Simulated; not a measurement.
**ScH3Br2: competing structures**

Level of theory: DFT PBE, scalar-relativistic, plane waves, PAW. Settings: cutoff 420 eV, Γ-centred meshes spaced at most about 0.3 Å⁻¹, and about 0.25 Å⁻¹ or finer for metals (2π included), Gaussian smearing. Spin is collinear in cells that carry moments; the others ran without spin or lost their moments.

Formation energies are uncorrected and refer to the elements' standard structures at the same level (H₂ as a molecule). The references include crystalline Br.

Temperature and zero-point effects are left out. Only the structures computed here compete, so a lower one can exist. No dispersion correction is applied, so the spacing and binding between layers, chains or molecules are poorly described (P4/mmm), and this can change margins and order among such cells. H stands nearly free of neighbours here, and without spin polarisation the energy of such atoms comes out too high. The reference form of Br is held partly by dispersion forces, which this level lacks. With hydrogen, zero-point motion can shift formation energies by some tens of meV/atom. The magnetic state reached may not be the lowest.

Invented guesses were relaxed alike, and ends that match in structure, energy and magnetic state were merged. ΔE counts from the first row. Coordination counts Br or H atoms around Sc (for each partner element, those within 1.25 times its shortest distance or 1.15 times the sum of covalent radii, where it is the nearest in units of that sum or under 1.3). The ends were matched against large subsets of the Crystallography Open Database and the Materials Project, so a missing match doesn't prove that a structure is unreported.

| # | reached from | type and space group | atoms | Å³/atom | coordination | ΔE (meV/atom) | gap on mesh (eV) | moments | in databases |
| --- | --- | --- | --- | --- | --- | --- | --- | --- | --- |
| 1 | Sn2PbSe3 type (P-3m1) | P-3m1 (No. 164) | 6 | 13.3 | Sc 12 | 0 | 0.00 | none | no match |
| 2 | Mg3HgAu2 type (P4/mmm) | P4/mmm (No. 123) | 6 | 26.0 | Sc 2 | 180 | 0.00 | parallel, 0.9 μB | no match |
| 3 | SmB2Ru3 type (P6/mmm) | P6/mmm (No. 191) | 6 | 14.0 | Sc 6 | 867 | 0.00 | none | no match |

The lowest: Space group P-3m1 (No. 164), trigonal, a = 3.479 Å, c = 7.588 Å. Sc has 6 H at 2.04 Å and 6 Br at 3.10 Å; H on a site of symmetry 3m is surrounded by 3 Sc at 2.04 Å, 3 H at 2.11 Å, 1 Br at 2.69 Å and 3 Br at 2.86 Å; H on a site of symmetry -3m has 6 Br at 2.47 Å; around Br lie 3 H at 2.47 Å, 1 H at 2.69 Å, 3 H at 2.86 Å and 3 Sc at 3.10 Å. Its energy over the elements is −0.19 eV/atom. Whether it is stable depends on the other phases of the system, which aren't compared here. An observed structure of this formula, if there is one, may be missing.

```yaml
crystal:
  lattice:
    - [3.47929, 0.00000, 0.00000]
    - [-1.73964, 3.01315, 0.00000]
    - [0.00000, 0.00000, 7.58831]
  atoms:
    - { symbol: Sc, position: [0.00000, 0.00000, 0.00000] }
    - { symbol: H, position: [0.33333, 0.66667, 0.04303] }
    - { symbol: H, position: [0.66667, 0.33333, 0.95697] }
    - { symbol: H, position: [0.00000, 0.00000, 0.50000] }
    - { symbol: Br, position: [0.33333, 0.66667, 0.68902] }
    - { symbol: Br, position: [0.66667, 0.33333, 0.31098] }
```

The second: Space group P4/mmm (No. 123), tetragonal, a = 4.001 Å, c = 9.756 Å. Sc is surrounded by 2 Br at 2.44 Å and 8 H at 2.86 Å; around H on a site of symmetry 4mm lie 1 H at 0.78 Å, 4 Sc at 2.86 Å, 4 Br at 3.49 Å, 4 H at 4.00 Å, 4 Br at 4.00 Å, 4 H at 4.08 Å and 1 H at 4.49 Å; H on a site of symmetry 4/mmm has 8 Br at 3.74 Å, 4 H at 4.00 Å and 2 H at 4.49 Å (long against the sum of covalent radii); Br is surrounded by 1 Sc at 2.44 Å, 4 H at 3.49 Å and 4 H at 3.74 Å. Counting Br or H atoms around Sc, the first has Sc 12 and the second has Sc 2. The second holds H–H pairs as short as in free H₂ molecules (shortest 0.78 Å); in the first the shortest H–H distance is 2.11 Å. Cells relaxed within their symmetry can be saddle points. Some candidate types were left out of the draw beforehand, so a known form may be missing.
